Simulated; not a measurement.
**YIr₂Si₂ (ThCr2Si2-type structure)**

Method: PBE, scalar-relativistic; no spin polarisation; PAW, 420 eV, Γ-centred 10×10×10 mesh, 0.05 eV Gaussian smearing. The datasets are the program's generated set soft_2.

```
Y Ir Si
1.0
    -2.04041    2.04041    4.98750
     2.04041   -2.04041    4.98750
     2.04041    2.04041   -4.98750
Y Ir Si
1 2 2
Direct
  0.00000 0.00000 0.00000
  0.75000 0.25000 0.50000
  0.25000 0.75000 0.50000
  0.37840 0.37840 0.00000
  0.62160 0.62160 0.00000
```

The compound is reported in the structure type of the start.

Path: Γ–X–P–N–Γ–M–S | S0–Γ | X–R | G–M, with Γ = (0.000, 0.000, 0.000), X = (0.000, 0.000, 0.500), P = (0.250, 0.250, 0.250), N = (0.000, 0.500, 0.000), M = (0.500, 0.500, -0.500), S = (0.292, 0.708, -0.292), S0 = (-0.292, 0.292, 0.292), R = (-0.084, 0.084, 0.500), G = (0.500, 0.500, -0.084) in reciprocal vectors of the calculation's cell.

Q: Is it a metal or an insulator, and if it has a gap, where are the band edges on this path?

A: A metal: bands cross the Fermi level.

Bands as a text map, energy in eV from the Fermi level (dashes), each leg drawn with the same width:
```
  4.86 |    *       **** **** *   *    *** ***    **     *                 **
  4.57 | ****      ****     *  ***    *****            **                    
  4.29 |**** ************    ** *******  *            ****************** **  
  4.00 |* * * *    ********  * *  * **    *      *   *  * **  ******* * *    
  3.71 | * * ** ***     *  ** *    * ***   **     ***    **          ********
  3.43 |*  **  **        *** *      *   **********  *      ************   ***
  3.14 | **  **  ****       *      *    *    * ** **                  *****  
  2.86 |             ****    *         *     *   *  **    *              *   
  2.57 |**               ***  *     ***       * * *** *    *           **    
  2.29 |*                      **  *** ********* *     *  **            ** **
  2.00 |                   ***   **           ***    *  ***            ** *  
  1.71 |                  * *   *  *      ****  *     *                 ** **
  1.43 | *               ***     **      *             * *            *      
  1.14 |   **************     *                  *      *   **********       
  0.86 | **  ******               *     *         **    **  ***************  
  0.57 |* * *                  * * *************    *  *  **              ***
  0.29 |   *                    *      *     *  **    *               *      
  0.00 |-------------------******-----*-----*----*****-----------------*---*-
 -0.29 |                  *               **      ***                *      *
 -0.57 |**               *       *****   ****        **  ***          *    **
 -0.86 |  **                           ***  **         **        ****      * 
 -1.14 |*** **          *         *************        * ***   **    *    ***
 -1.43 | ***  ***      ************    *     **         **  ***    **    **  
 -1.71 |  * ***********          *    *       **        *   **********   *   
 -2.00 |** **  *****   *        ******         **      **********     ****   
 -2.29 |*******         *** *********           **     *****     ****  *     
 -2.57 | * *               *   **    *           *    *              ** *    
 -2.86 |*   * *     ***** *** **  ******     **** *****  ***            ***  
        Γ      X      P      N      Γ      M      SS       ΓX      RG       M
```

The calculation's cell holds 53 valence electrons, an odd number. Without magnetic order each band takes two, so one stays part-filled and the crystal must be a metal. (Only strong correlation, outside this picture, could make a Mott insulator of it.)

For elements this heavy, spin–orbit coupling would shift levels and gaps; it isn't included here. Spin polarisation wasn't tried.

Run time: the PBE single point behind this (5 atoms in its input) took 31 s of wall time on 4 threads of Arm Neoverse V2, with a peak memory of 0.87 GiB. The command was `dft run input.yaml --threads 4 --pin off --max-ram 7168MiB --backend cpu --events-out ev --progress --plain --runs-dir out`. The host was shared with other jobs. The program was a development build.
